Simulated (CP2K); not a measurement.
# PBE/SZV on AlP: a test of settings

Which settings matter? One reference run, then one change at a time; some changes are unwise on purpose.

Program: CP2K 2026.2. Level of theory: PBE/SZV, atoms fixed, no spin polarisation. These are calculated values, not measurements.

## (1) The starting structure

It takes space group P6_3mc (No. 186, hexagonal). Conventional cell: a = 3.867 Å, b = 3.867 Å, c = 6.352 Å, α = 90.00°, β = 90.00°, γ = 120.00°. Al (site symmetry 3m) is surrounded by 4 P at 2.37 to 2.38 Å. P (site symmetry 3m) has 4 Al at 2.37 to 2.38 Å as nearest neighbours.

Structure file:

```cif
data_structure
_symmetry_space_group_name_H-M 'P 1'
_symmetry_Int_Tables_number 1
_cell_length_a 3.8666
_cell_length_b 3.8666
_cell_length_c 6.3521
_cell_angle_alpha 90.000
_cell_angle_beta 90.000
_cell_angle_gamma 120.000
_cell_volume 82.24
loop_
_atom_site_label
_atom_site_type_symbol
_atom_site_fract_x
_atom_site_fract_y
_atom_site_fract_z
_atom_site_occupancy
Al1 Al 0.33333 0.66667 0.00016 1
Al2 Al 0.66667 0.33333 0.50016 1
P1 P 0.33333 0.66667 0.37484 1
P2 P 0.66667 0.33333 0.87484 1
```

The structure type (wurtzite) is imposed and need not be the compound's stable one.

## (2) The reference run

A small atomic basis brings errors of its own in gap and pressure, and the grid adds noise to the pressure.

Input file run.inp:

```
&GLOBAL
 PROJECT run
 RUN_TYPE ENERGY_FORCE
 PRINT_LEVEL LOW
&END GLOBAL
&FORCE_EVAL
 METHOD QS
 STRESS_TENSOR ANALYTICAL
 &DFT
  BASIS_SET_FILE_NAME BASIS_MOLOPT
  POTENTIAL_FILE_NAME GTH_POTENTIALS
  &QS
   EXTRAPOLATION USE_GUESS
  &END QS
  &MGRID
   CUTOFF 350
   REL_CUTOFF 50
  &END MGRID
  &XC
   &XC_FUNCTIONAL PBE
   &END XC_FUNCTIONAL
  &END XC
  &KPOINTS
   SCHEME MONKHORST-PACK 5 5 3
   SYMMETRY F
   FULL_GRID F
  &END KPOINTS
  &SCF
   ADDED_MOS 10
   EPS_SCF 1e-6
   MAX_SCF 80
   &DIAGONALIZATION
   &END DIAGONALIZATION
   &MIXING
    METHOD BROYDEN_MIXING
    ALPHA 0.3
   &END MIXING
   &SMEAR
    METHOD FERMI_DIRAC
    ELECTRONIC_TEMPERATURE [K] 232
   &END SMEAR
   &PRINT
    &ITERATION_INFO
    &END ITERATION_INFO
   &END PRINT
  &END SCF
  &PRINT
   &BAND_STRUCTURE
    FILE_NAME bands.bs
    ADDED_MOS 6
    &KPOINT_SET
     UNITS B_VECTOR
     SPECIAL_POINT 0.00000000 0.00000000 0.00000000
     NPOINTS 0
    &END KPOINT_SET
    &KPOINT_SET
     UNITS B_VECTOR
     SPECIAL_POINT 0.50000000 0.00000000 0.00000000
     NPOINTS 0
    &END KPOINT_SET
    &KPOINT_SET
     UNITS B_VECTOR
     SPECIAL_POINT 0.33333333 0.33333333 0.00000000
     NPOINTS 0
    &END KPOINT_SET
    &KPOINT_SET
     UNITS B_VECTOR
     SPECIAL_POINT 0.00000000 0.00000000 0.50000000
     NPOINTS 0
    &END KPOINT_SET
    &KPOINT_SET
     UNITS B_VECTOR
     SPECIAL_POINT 0.50000000 0.00000000 0.50000000
     NPOINTS 0
    &END KPOINT_SET
    &KPOINT_SET
     UNITS B_VECTOR
     SPECIAL_POINT 0.33333333 0.33333333 0.50000000
     NPOINTS 0
    &END KPOINT_SET
    &KPOINT_SET
     UNITS B_VECTOR
     SPECIAL_POINT 0.00000000 0.50000000 0.00000000
     NPOINTS 0
    &END KPOINT_SET
   &END BAND_STRUCTURE
  &END PRINT
 &END DFT
 &SUBSYS
  &CELL
   A 3.86656747 0.00000000 0.00000000
   B -1.93328374 3.34854566 0.00000000
   C 0.00000000 0.00000000 6.35211310
  &END CELL
  &COORD
   SCALED
   Al 0.33333333 0.66666667 0.00016399
   Al 0.66666667 0.33333333 0.50016399
   P 0.33333333 0.66666667 0.37483601
   P 0.66666667 0.33333333 0.87483601
  &END COORD
  &KIND Al
   BASIS_SET SZV-MOLOPT-SR-GTH
   POTENTIAL GTH-PBE
  &END KIND
  &KIND P
   BASIS_SET SZV-MOLOPT-SR-GTH
   POTENTIAL GTH-PBE
  &END KIND
 &END SUBSYS
 &PRINT
  &STRESS_TENSOR
  &END STRESS_TENSOR
  &FORCES
  &END FORCES
 &END PRINT
&END FORCE_EVAL
```

On the command line:

```
$ cp2k.psmp -i run.inp
```

The log of the run, cut to the lines that bear on the results:

```text
CP2K| version string:                                       CP2K version 2026.2
[...]
                             - Atoms:                                          4
[...]
                             - Spherical basis functions:                     16
[...]
 Number of electrons:                                                         16
[...]
     1 NoMix/Diag. 0.30E+00    0.3     1.43065510       -17.2482462526 -1.72E+01
[...]
    10 Broy./Diag. 0.30E+00    0.4     0.00000046       -17.3258102222 -1.56E-06
  *** SCF run converged in    10 steps ***
[...]
  Overlap energy of the core charge distribution:               0.00000000001580
  Self energy of the core charge distribution:                -44.08551164466189
  Core Hamiltonian energy:                                      9.86320806317830
  Hartree energy:                                              21.91923699582046
  Exchange-correlation energy:                                 -5.02274363655499
  Electronic entropic energy:                                  -0.00000000000000
  Fermi energy:                                                 0.23662154318868
  Total energy:                                               -17.32581022220234
  Total energy (extrapolated to T->0):                        -17.32581022220234
[...]
 ENERGY| Total FORCE_EVAL ( QS ) energy [hartree]            -17.325810423138041
 FORCES| Atomic forces [hartree/bohr]
 FORCES|   Atom     x               y               z               |f|
 FORCES|      1  9.17597999E-09 -5.89569253E-09  1.33973567E-03   1.33973567E-03
 FORCES|      2 -9.17598703E-09  4.21770720E-09  1.33972612E-03   1.33972612E-03
 FORCES|      3  9.82660585E-09 -5.02535185E-09 -1.34264932E-03   1.34264932E-03
 FORCES|      4 -9.82662968E-09  6.69933781E-09 -1.34263364E-03   1.34263364E-03
 FORCES| Sum    -3.08685330E-14 -3.99936292E-12 -5.82117811E-06
 FORCES| Total atomic force                                       5.82117811E-06
 STRESS| Analytical stress tensor [bar]
 STRESS|                        x                   y                   z
 STRESS|      x        5.54733482631E+04   1.30857527282E-02  -4.26708715342E-08
 STRESS|      y        1.30857527282E-02   5.54732366601E+04  -1.33032133976E-02
 STRESS|      z       -4.26708715342E-08  -1.33032133976E-02   5.70017684701E+04
 STRESS| 1/3 Trace                                             5.59827844644E+04
 STRESS| Determinant                                           1.75410754150E+14
[...]
```

Run time: 5.1 s. Hardware: 2 threads of Arm Neoverse N1, shared host; peak memory 0.22 GiB.

Gap 3.57 eV; pressure 5.6 GPa.

## (3) Change: ELECTRONIC_TEMPERATURE = 3000

Edit run.inp of step 2 so:

```diff
@@ -39,3 +39,3 @@
     METHOD FERMI_DIRAC
-    ELECTRONIC_TEMPERATURE [K] 232
+    ELECTRONIC_TEMPERATURE [K] 3000
    &END SMEAR
```

On the command line:

```
$ cp2k.psmp -i run.inp
```

The log of the run, cut to the lines that bear on the results:

```text
CP2K| version string:                                       CP2K version 2026.2
[...]
                             - Atoms:                                          4
[...]
                             - Spherical basis functions:                     16
[...]
 Number of electrons:                                                         16
[...]
     1 NoMix/Diag. 0.30E+00    0.3     1.43061542       -17.2482462526 -1.72E+01
[...]
    10 Broy./Diag. 0.30E+00    0.4     0.00000046       -17.3258134667 -1.55E-06
  *** SCF run converged in    10 steps ***
[...]
  Overlap energy of the core charge distribution:               0.00000000001580
  Self energy of the core charge distribution:                -44.08551164466189
  Core Hamiltonian energy:                                      9.86323039932400
  Hartree energy:                                              21.91923456883422
  Exchange-correlation energy:                                 -5.02273642563354
  Electronic entropic energy:                                  -0.00003036465299
  Fermi energy:                                                 0.24293587357146
  Total energy:                                               -17.32581346667864
  Total energy (extrapolated to T->0):                        -17.32579828435214
[...]
 ENERGY| Total FORCE_EVAL ( QS ) energy [hartree]            -17.325813660775754
 FORCES| Atomic forces [hartree/bohr]
 FORCES|   Atom     x               y               z               |f|
 FORCES|      1  9.17421393E-09 -5.88463382E-09  1.34063464E-03   1.34063464E-03
 FORCES|      2 -9.17422088E-09  4.22489628E-09  1.34062508E-03   1.34062508E-03
 FORCES|      3  9.82516040E-09 -5.02897325E-09 -1.34354869E-03   1.34354869E-03
 FORCES|      4 -9.82518601E-09  6.68470903E-09 -1.34353301E-03   1.34353301E-03
 FORCES| Sum    -3.25733514E-14 -4.00176448E-12 -5.82197715E-06
 FORCES| Total atomic force                                       5.82197715E-06
[...]
```

It took 5.1 s on 2 threads of Arm Neoverse N1, shared host; peak memory 0.22 GiB.

Against the reference run the gap moves by 0.00 eV and the energy by 0.0 meV/atom.

## (4) Change: ALPHA = 0.05

Edit run.inp of step 3 so:

```diff
@@ -35,3 +35,3 @@
     METHOD BROYDEN_MIXING
-    ALPHA 0.3
+    ALPHA 0.05
    &END MIXING
@@ -39,3 +39,3 @@
     METHOD FERMI_DIRAC
-    ELECTRONIC_TEMPERATURE [K] 3000
+    ELECTRONIC_TEMPERATURE [K] 232
    &END SMEAR
```

On the command line:

```
$ cp2k.psmp -i run.inp
```

The log of the run, cut to the lines that bear on the results:

```text
CP2K| version string:                                       CP2K version 2026.2
[...]
                             - Atoms:                                          4
[...]
                             - Spherical basis functions:                     16
[...]
 Number of electrons:                                                         16
[...]
     1 NoMix/Diag. 0.50E-01    0.3     1.43065510       -17.2482462526 -1.72E+01
[...]
    11 Broy./Diag. 0.50E-01    0.4     0.00000003       -17.3258129735  4.07E-06
  *** SCF run converged in    11 steps ***
[...]
  Overlap energy of the core charge distribution:               0.00000000001580
  Self energy of the core charge distribution:                -44.08551164466189
  Core Hamiltonian energy:                                      9.86320684864088
  Hartree energy:                                              21.91923515764173
  Exchange-correlation energy:                                 -5.02274333518482
  Electronic entropic energy:                                  -0.00000000000000
  Fermi energy:                                                 0.23662162420291
  Total energy:                                               -17.32581297354831
  Total energy (extrapolated to T->0):                        -17.32581297354831
[...]
 ENERGY| Total FORCE_EVAL ( QS ) energy [hartree]            -17.325810423137135
 FORCES| Atomic forces [hartree/bohr]
 FORCES|   Atom     x               y               z               |f|
 FORCES|      1  9.17659823E-09 -5.89562773E-09  1.33981815E-03   1.33981815E-03
 FORCES|      2 -9.17660598E-09  4.21784771E-09  1.33980858E-03   1.33980858E-03
 FORCES|      3  9.82695532E-09 -5.02549554E-09 -1.34273177E-03   1.34273177E-03
 FORCES|      4 -9.82698078E-09  6.69927703E-09 -1.34271605E-03   1.34271605E-03
 FORCES| Sum    -3.32088540E-14 -3.99852991E-12 -5.82108764E-06
 FORCES| Total atomic force                                       5.82108764E-06
[...]
```

Run time: 5.7 s. Hardware: 2 threads of Arm Neoverse N1, shared host; peak memory 0.22 GiB.

Against the reference run the gap moves by 0.00 eV and the energy by 0.0 meV/atom.

## (5) Change: CUTOFF = 1000

Edit run.inp of step 4 so:

```diff
@@ -15,3 +15,3 @@
   &MGRID
-   CUTOFF 350
+   CUTOFF 1000
    REL_CUTOFF 50
@@ -35,3 +35,3 @@
     METHOD BROYDEN_MIXING
-    ALPHA 0.05
+    ALPHA 0.3
    &END MIXING
```

On the command line:

```
$ cp2k.psmp -i run.inp
```

The log of the run, cut to the lines that bear on the results:

```text
CP2K| version string:                                       CP2K version 2026.2
[...]
                             - Atoms:                                          4
[...]
                             - Spherical basis functions:                     16
[...]
 Number of electrons:                                                         16
[...]
     1 NoMix/Diag. 0.30E+00    0.7     1.43065318       -17.2482466883 -1.72E+01
[...]
    10 Broy./Diag. 0.30E+00    0.9     0.00000047       -17.3258102977 -1.55E-06
  *** SCF run converged in    10 steps ***
[...]
  Overlap energy of the core charge distribution:               0.00000000001580
  Self energy of the core charge distribution:                -44.08551164466189
  Core Hamiltonian energy:                                      9.86320829997564
  Hartree energy:                                              21.91923677293397
  Exchange-correlation energy:                                 -5.02274372599818
  Electronic entropic energy:                                  -0.00000000000000
  Fermi energy:                                                 0.23662203855011
  Total energy:                                               -17.32581029773466
  Total energy (extrapolated to T->0):                        -17.32581029773466
[...]
 ENERGY| Total FORCE_EVAL ( QS ) energy [hartree]            -17.325810497180278
 FORCES| Atomic forces [hartree/bohr]
 FORCES|   Atom     x               y               z               |f|
 FORCES|      1  9.24085843E-09 -5.93043609E-09  1.33950280E-03   1.33950280E-03
 FORCES|      2 -9.24065344E-09  4.25082132E-09  1.33936994E-03   1.33936994E-03
 FORCES|      3  9.27920620E-09 -4.72058112E-09 -1.33946369E-03   1.33946369E-03
 FORCES|      4 -9.27367303E-09  6.39676946E-09 -1.33934471E-03   1.33934472E-03
 FORCES| Sum     5.73815243E-12 -3.42642590E-12  6.43328338E-08
 FORCES| Total atomic force                                       6.43328341E-08
[...]
```

Run time: 11 s. Hardware: 2 threads of Arm Neoverse N1, shared host; peak memory 0.52 GiB.

Against the reference run the gap moves by 0.00 eV and the energy by 0.0 meV/atom.

## (6) Change: ALPHA = 0.6

Edit run.inp of step 5 so:

```diff
@@ -15,3 +15,3 @@
   &MGRID
-   CUTOFF 1000
+   CUTOFF 350
    REL_CUTOFF 50
@@ -35,3 +35,3 @@
     METHOD BROYDEN_MIXING
-    ALPHA 0.3
+    ALPHA 0.6
    &END MIXING
```

On the command line:

```
$ cp2k.psmp -i run.inp
```

The log of the run, cut to the lines that bear on the results:

```text
CP2K| version string:                                       CP2K version 2026.2
[...]
                             - Atoms:                                          4
[...]
                             - Spherical basis functions:                     16
[...]
 Number of electrons:                                                         16
[...]
     1 NoMix/Diag. 0.60E+00    0.3     1.43065510       -17.2482462526 -1.72E+01
[...]
     8 Broy./Diag. 0.60E+00    0.4     0.00000084       -17.3258106992 -2.24E-05
  *** SCF run converged in     8 steps ***
[...]
  Overlap energy of the core charge distribution:               0.00000000001580
  Self energy of the core charge distribution:                -44.08551164466189
  Core Hamiltonian energy:                                      9.86320723929635
  Hartree energy:                                              21.91923745282783
  Exchange-correlation energy:                                 -5.02274374668844
  Electronic entropic energy:                                  -0.00000000000000
  Fermi energy:                                                 0.23662153220598
  Total energy:                                               -17.32581069921036
  Total energy (extrapolated to T->0):                        -17.32581069921036
[...]
 ENERGY| Total FORCE_EVAL ( QS ) energy [hartree]            -17.325810423138059
 FORCES| Atomic forces [hartree/bohr]
 FORCES|   Atom     x               y               z               |f|
 FORCES|      1  9.17589740E-09 -5.89570870E-09  1.33972221E-03   1.33972221E-03
 FORCES|      2 -9.17590476E-09  4.21769296E-09  1.33971266E-03   1.33971266E-03
 FORCES|      3  9.82655953E-09 -5.02533406E-09 -1.34263587E-03   1.34263587E-03
 FORCES|      4 -9.82658622E-09  6.69935250E-09 -1.34262019E-03   1.34262019E-03
 FORCES| Sum    -3.40421390E-14 -3.99730587E-12 -5.82119269E-06
 FORCES| Total atomic force                                       5.82119269E-06
[...]
```

Run time: 4.5 s. Hardware: 2 threads of Arm Neoverse N1, shared host; peak memory 0.22 GiB.

Against the reference run the gap moves by 0.00 eV and the energy by 0.0 meV/atom.

## (7) Change: EPS_SCF = 1e-9

Edit run.inp of step 6 so:

```diff
@@ -29,3 +29,3 @@
    ADDED_MOS 10
-   EPS_SCF 1e-6
+   EPS_SCF 1e-9
    MAX_SCF 80
@@ -35,3 +35,3 @@
     METHOD BROYDEN_MIXING
-    ALPHA 0.6
+    ALPHA 0.3
    &END MIXING
```

On the command line:

```
$ cp2k.psmp -i run.inp
```

The log of the run, cut to the lines that bear on the results:

```text
CP2K| version string:                                       CP2K version 2026.2
[...]
                             - Atoms:                                          4
[...]
                             - Spherical basis functions:                     16
[...]
 Number of electrons:                                                         16
[...]
     1 NoMix/Diag. 0.30E+00    0.3     1.43065510       -17.2482462526 -1.72E+01
[...]
    16 Broy./Diag. 0.30E+00    0.4     5.3175E-10       -17.3258104226  3.91E-09
  *** SCF run converged in    16 steps ***
[...]
  Overlap energy of the core charge distribution:               0.00000000001580
  Self energy of the core charge distribution:                -44.08551164466189
  Core Hamiltonian energy:                                      9.86320711361494
  Hartree energy:                                              21.91923797859760
  Exchange-correlation energy:                                 -5.02274387013253
  Electronic entropic energy:                                  -0.00000000000000
  Fermi energy:                                                 0.23662152371226
  Total energy:                                               -17.32581042256608
  Total energy (extrapolated to T->0):                        -17.32581042256608
[...]
 ENERGY| Total FORCE_EVAL ( QS ) energy [hartree]            -17.325810423138062
 FORCES| Atomic forces [hartree/bohr]
 FORCES|   Atom     x               y               z               |f|
 FORCES|      1  9.17589123E-09 -5.89573352E-09  1.33971148E-03   1.33971148E-03
 FORCES|      2 -9.17589826E-09  4.21770076E-09  1.33970192E-03   1.33970192E-03
 FORCES|      3  9.82655727E-09 -5.02533351E-09 -1.34262514E-03   1.34262514E-03
 FORCES|      4 -9.82658295E-09  6.69936661E-09 -1.34260946E-03   1.34260946E-03
 FORCES| Sum    -3.27069516E-14 -3.99966196E-12 -5.82120184E-06
 FORCES| Total atomic force                                       5.82120184E-06
[...]
```

It took 7.7 s on 2 threads of Arm Neoverse N1, shared host; peak memory 0.22 GiB.

Against the reference run the gap moves by 0.00 eV and the energy by 0.0 meV/atom.

## (8) Change: MAX_SCF = 4

Edit run.inp of step 7 so:

```diff
@@ -29,4 +29,4 @@
    ADDED_MOS 10
-   EPS_SCF 1e-9
-   MAX_SCF 80
+   EPS_SCF 1e-6
+   MAX_SCF 4
    &DIAGONALIZATION
```

On the command line:

```
$ cp2k.psmp -i run.inp
```

The log of the run:

```text
[... start of the log left out ...]
 * /| |                                                                        *
 *******************************************************************************

 ===== Routine Calling Stack =====

            4 scf_env_do_scf
            3 qs_energies
            2 qs_forces
            1 CP2K

Program received signal SIGABRT: Process abort signal.

Backtrace for this error:
#0  0x5dc61b4bf957 in ???
#1  0x5dc63bd74cac in __pthread_kill_implementation
#2  0x5dc63bd1bfb7 in raise
#3  0x5dc63bd05d37 in abort
#4  0x5dc61bb92d83 in ???
#5  0x5dc61bb94297 in ???
#6  0x5dc61ca699ab in ???
#7  0x5dc61ca73c7b in ???
#8  0x5dc61c8e555b in ???
#9  0x5dc61b774d13 in ???
#10  0x5dc61b56a0cf in ???
#11  0x5dc61be4745f in ???
#12  0x5dc61be49d0b in ???
#13  0x5dc61b560db3 in ???
#14  0x5dc61b55ef13 in ???
#15  0x5dc63bd06573 in __libc_start_call_main
#16  0x5dc63bd06657 in __libc_start_main_impl
#17  0x5dc61b55f06f in ???
#18  0xffffffffffffffff in ???
```

It took 2.3 s on 2 threads of Arm Neoverse N1, shared host; peak memory 0.22 GiB.

The run did not converge: «SCF run NOT converged».

## (9) What moved

| change | ends | gap (eV) | energy (meV/atom) | pressure (GPa) | time |
| --- | --- | --- | --- | --- | --- |
| none | converged | 3.57 | 0 | 5.6 | 5.1 s |
| ELECTRONIC_TEMPERATURE = 3000 | converged | 0.00 | 0.0 | 0.0 | 5.1 s |
| ALPHA = 0.05 | converged | 0.00 | 0.0 | 0.0 | 5.7 s |
| CUTOFF = 1000 | converged | 0.00 | 0.0 | 0.0 | 11 s |
| ALPHA = 0.6 | converged | 0.00 | 0.0 | 0.0 | 4.5 s |
| EPS_SCF = 1e-9 | converged | 0.00 | 0.0 | 0.0 | 7.7 s |
| MAX_SCF = 4 | not converged | – | – | – | 2.3 s |

The first row holds values, the others changes from it. Keys are the program's: temperature in eV (tblite) or K (CP2K), cutoffs in Ry, CUTOFP in Å. The numerical settings tried leave the energy within 0.5 meV/atom. 1 of the 6 changes gave no result. The changed runs test settings; they are no properties of the crystal.
